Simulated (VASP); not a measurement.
Here is a VASP 6.6.1 calculation.

Contents of INCAR:

```
PREC     = Accurate       # precision mode
ENCUT    = 520            # plane-wave cutoff, eV
EDIFF    = 1E-6           # SCF threshold, eV
ISMEAR   = 0              # smearing method
SIGMA    = 0.05           # smearing width, eV
LREAL    = False          # projectors in reciprocal space
LASPH    = True           # aspherical terms in the spheres
NELM     = 150            # most SCF steps
ALGO     = Normal         # electronic algorithm
ISIF     = 2              # what is computed and relaxed
LWAVE    = False          # write WAVECAR
LCHARG   = False          # write CHGCAR
ISPIN    = 2              # spin polarisation
MAGMOM   = 1 0 0          # initial moments
LORBIT   = 11             # projections on sites
NUPDOWN  = 1              # fixed moment
LMAXMIX  = 4              # l up to which the mixer works
LDAU     = True           # DFT+U
LDAUTYPE = 2            
LDAUL    = 2 -1           # shell
LDAUU    = 3 0            # U, eV
LDAUJ    = 0 0          
LDAUPRINT= 1            
GGA      = PE             # functional
NBANDS   = 22             # bands
```

KPOINTS

```
regular mesh
0
Gamma
  6 6 6
```

POSCAR

```
NiSe2
1.0
    0.0000000000      2.9480161900      2.9480161900
    2.9480161900      0.0000000000      2.9480161900
    2.9480161900      2.9480161900      0.0000000000
Ni Se
1 2
Direct
    0.0000000000      0.0000000000      0.0000000000
    0.2500000000      0.2500000000      0.2500000000
    0.7500000000      0.7500000000      0.7500000000
```

Potentials or basis: VASP PAW PBE potentials, release 64 (Ni, Se).

The run is started by

```bash
$ cat potpaw_PBE.64/Ni/POTCAR potpaw_PBE.64/Se/POTCAR > POTCAR
$ mpirun -np 1 vasp_std > vasp.out
```

What does it give for the pressure?

7.4 GPa.

Eigenvalues of the final occupation matrices:
```csv
site,spin,trace,eigenvalues
site 1 d,1,4.63,0.92 0.92 0.92 0.93 0.93
site 1 d,2,3.93,0.70 0.70 0.70 0.91 0.91
```

Caveat: the total moment is fixed, so each spin has its own Fermi level; a cell with one magnetic atom can't hold antiferromagnetic order, which such compounds often take. The state reached can hang on the start; a lower one may exist.

Run time: the PBE+U single point behind this (3 atoms in its input) took 1.7 min of wall time on one MPI rank of AMD EPYC 7571. The host was shared with other jobs, which can slow a run.
